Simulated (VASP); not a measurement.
Here is a VASP 6.6.1 calculation.

INCAR

```
PREC = Accurate ; ENCUT = 520
EDIFF = 1E-6 ; ISMEAR = -1
SIGMA = 0.02 ; LREAL = F
LASPH = T ; NELM = 100
ALGO = Normal ; ISIF = 2
LWAVE = F ; LCHARG = F
GGA = PE ; NBANDS = 22
```

KPOINTS

```
Automatic mesh
0
Gamma
  10 10 10
```

The input POSCAR:

```
LuN
1.0
    0.0623812019      2.4312876025      2.4312876025
    2.4312876025      0.0623812019      2.4312876025
    2.4312876025      2.4312876025      0.0623812019
Lu N
1 1
Direct
    0.0000000000      0.0000000000      0.0000000000
    0.5000000000      0.5000000000      0.5000000000
```

Potentials or basis: VASP PAW PBE potentials, release 64 (Lu, N).

Launch:

```console
$ cat potpaw_PBE.64/Lu/POTCAR potpaw_PBE.64/N/POTCAR > POTCAR
$ mpirun -np 1 vasp_std > vasp.out
```

Question: Estimate the band gap on the k mesh.

Answer: None (metal or under the smearing width).

Question: Estimate the pressure.

Answer: -3.0 GPa.

Stress tensor (GPa, compression positive):
```
-3.00 -3.82 -3.82
-3.82 -3.00 -3.82
-3.82 -3.82 -3.00
```

The run has no spin-orbit coupling, so splittings on Lu are missing.

Timing: the PBE single point behind this (2 atoms in its input) took 62 s (wall time) on one MPI rank of AMD EPYC 9R14 (Zen 4). The host was shared with other jobs, which can slow a run.
